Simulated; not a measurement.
This input for NiAs-type EuO was spoiled on purpose:

```yaml
crystal:
  lattice:
    - [3.584961118765, 0.0, 0.0]
    - [-1.792480559383, 3.10466740043, 0.0]
    - [0.0, 0.0, 6.3210153364]
  atoms:
    - { symbol: Eu, position: [0.0, 0.0, 0.0], spin: 7.0 }
    - { symbol: Eu, position: [0.0, 0.0, 0.5], spin: 7.0 }
    - { symbol: O, position: [0.3333333333333, 0.6666666666667, 0.25] }
    - { symbol: O, position: [0.6666666666667, 0.3333333333333, 0.75] }
basis:
  ecutwfc: 420
  ecutrho_ratio: 4
kpoints:
  mp_grid: { grid: [0, 10, 6] }
hamiltonian:
  xc: pbe
  hubbard: { sites: [{ species: Eu, l: f, u_eff: 6.0 }] }
scf:
  occupations: { method: gaussian, width: 0.05 }
  max_iter: 75
output:
  forces: true
  stress: true
magnetization:
  spin_polarized: true
```

Launched as:
```sh
dft run input.yaml --threads 2 --pin off --max-ram 2662MiB --backend cpu --events-out ev --progress --plain --runs-dir out
```

Task: What is wrong with it?

Result: A k-mesh with a zero. Against the sound input: kpoints.mp_grid.grid: [10, 10, 6] → [0, 10, 6] (the cap on iterations is only a precaution).

What the program printed:

```
Error: invalid value for `kpoints.mp_grid.grid`: each dimension must be in 1..=255
```

The input was refused before any iteration. It ran for 0.09 s on 2 threads of Arm Neoverse V2 (shared host), peak memory 0.081 GiB. The run before the change (PBE+U (U_eff = 6 eV on Eu 4f), 420 eV, 10×10×6 mesh) gave:

| run | P (GPa) | gap on the mesh (eV) | cell moment (μB) | largest force component (eV/Å) |
| --- | --- | --- | --- | --- |
| sound | 0.0 | 0.76 | 14.00 | 0.000 |

The two runs also differ in their start: the sound one had the moments 7.46, 7.46, 0.00, 0.00 μB typed, and went on from the state of an earlier run.

The start was a prototype's sites filled with these elements. The Crystallography Open Database lists the compound in space group Fm-3m (rock salt), so this is a trial structure.

Of that run: The run wasn't fully tested for a lower electronic state. The moments were started parallel, and the real magnetic order may be another.
